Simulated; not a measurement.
An input:

```yaml
crystal:
  lattice:
    - [0.0, 5.073915504, 5.073915504]
    - [5.073915504, 0.0, 5.073915504]
    - [5.073915504, 5.073915504, 0.0]
  atoms:
    - { symbol: Rb, position: [0.125, 0.125, 0.125] }
    - { symbol: Rb, position: [0.875, 0.875, 0.875] }
hamiltonian:
  xc: pbesol
  pseudopotentials:
    kind: paw
    paw:
      Rb: "pseudopotentials/Rb.paw"
basis:
  ecutwfc: 420
  fft_grid_basis: typed
kpoints:
  mp_grid: { grid: [9, 9, 9], shift: [0, 0, 0] }
magnetization:
  spin_polarized: false
scf:
  occupations: { method: fermi_dirac, width: 0.1 }
```

Terminal output

```
Warning: the record states the generating functional pbe (its physics header spells it `PBE`), which answers neither for hamiltonian.xc's functional nor for the pbesol family's — results may be inconsistent (PPs are generated against a specific XC)
Engine: dft, x86_64-unknown-linux-gnu
Pseudopotentials: kind: paw
Pseudopotential: Rb, paw, valence charge 9, recommended cutoff 420 eV (normal) 
Functional definition: PBEsol
  exchange = pbesol_x
  correlation = pbesol_c
Crystal: 2 atoms, lattice volume = 261.252 Å³
Basis set: ecut = 420 eV, 5029 PW (Γ)
Bands: 13, of which v1, the nominal top of the filled ones, is band 9 counted from 1 (8 counted from 0)
Symmetry: 48 space group operations
Space group: Fd-3m (ITA 227), of the structure as read, at distance tolerance 6.4e-5 Å
k-points: 35 of 729
Non-local potential: Rb, projectors of the file, l = 0: 3, l = 1: 2, l = 2: 2
PAW form: soft (Blöchl's): semilocal exchange-correlation on the pseudo side does not see the compensation charge
PAW frozen core: Rb, regenerated for the run's functional, and the local potential with it (the file was generated under x = pbe(κ = 0.804, μ = 0.2195149727645171), c = pbe(β = 0.06672455060314922))
PAW one-centre angular grid: Rb, 110 points (default); XC on 64 Gauss nodes
Initial density: superposition of atomic densities (neutral atoms: chi_scale 0, normalization atom), corrected by the library's trained network
Initial wavefunctions: pseudopotential atomic-orbital guess
Functional: x = pbesol(κ = 0.804, μ = 0.12345679012345678), c = pbesol(β = 0.046)
SCF iter   1: F=—  HF=-6433.447440 eV  |F-HF|=—  |Δ(HF+E_count)|=         —  Δρ=6.97e-4  dr2=3.32e-3  ethr=1.77e-3  ⟨swp⟩=6.9  Hψ=2938  notcnv=0
SCF iter   2: F=—  HF=-6433.448055 eV  |F-HF|=—  |Δ(HF+E_count)|=   6.15e-4  Δρ=3.34e-4  dr2=1.19e-3  ethr=1.84e-5  ⟨swp⟩=2.0  Hψ=1016  notcnv=0
SCF iter   3: F=—  HF=-6433.448463 eV  |F-HF|=—  |Δ(HF+E_count)|=   4.08e-4  Δρ=1.84e-4  dr2=5.20e-4  ethr=6.60e-6  ⟨swp⟩=2.0  Hψ=493  notcnv=0
SCF iter   4: F=—  HF=-6433.448492 eV  |F-HF|=—  |Δ(HF+E_count)|=   2.83e-5  Δρ=1.19e-4  dr2=1.29e-4  ethr=2.89e-6  ⟨swp⟩=2.0  Hψ=493  notcnv=0
SCF iter   5: F=—  HF=-6433.448493 eV  |F-HF|=—  |Δ(HF+E_count)|=   1.61e-6  Δρ=2.74e-5  dr2=5.99e-6  ethr=7.15e-7  ⟨swp⟩=2.2  Hψ=544  notcnv=0
SCF iter   6: F=—  HF=-6433.448425 eV  |F-HF|=—  |Δ(HF+E_count)|=   6.87e-5  Δρ=5.88e-6  dr2=2.32e-7  ethr=3.33e-8  ⟨swp⟩=2.1  Hψ=517  notcnv=0
SCF iter   7: F=-6433.448425 eV  HF=-6433.448425 eV  |F-HF|=1.48e-8  |Δ(HF+E_count)|=   2.29e-7  Δρ=2.49e-6  dr2=4.97e-8  ethr=5.56e-10  ⟨swp⟩=2.0  Hψ=914  notcnv=0
SCF 1 converged in 7 iterations: F = -6433.448425 eV  dr2 = 4.97e-8
SCF converged after 7 iterations
Free energy (F): -6433.448425 eV
Harris-Foulkes:  -6433.448425 eV  (|F-HF|=1.48e-8)
Internal energy: -6433.394439 eV  (E = F + TS)
E sigma→0 (E₀):  -6433.421432 eV
Entropy (-TS):   -0.053986 eV (-26.993 meV/atom)
Fermi energy:    0.686603 eV
--- Per-component energies (eV) ---
  E_band       = -266.439806
  E_kinetic    = 380.693903
  E_local      = -1651.064347  (includes V_loc(G=0)·N_el)
  E_nonlocal   = 350.626713
  E_hartree    = 498.534349
  E_xc         = -254.688629
  E_vxc        = -267.485551  (∫ρ·V_xc dr)
  E_paw        = -5138.596035  (= ΣΔE_a)
  E_vpaw       = -76.287093  (= ΣTr[D̂ρ^β])
  E_aug_tail   = -0.000002  (compensation charges beyond the density's cutoff)
  E_ewald      = -619.147732
  E_core_change = 0.247341  (= ΣΔE_core)
  E_smearing   = -0.053986  (= −TS)
  E_closure    = 0.000000  (closes the sum)
  Σ components = -6433.448425   (vs F -6433.448425, Δ=0.00e0)
```

Timing: the run behind this (2 atoms in its input) took 2.2 s of wall time on 2 threads of Intel Xeon Platinum 8259CL (Skylake/Cascade Lake). The host was shared, and the program was a development build.
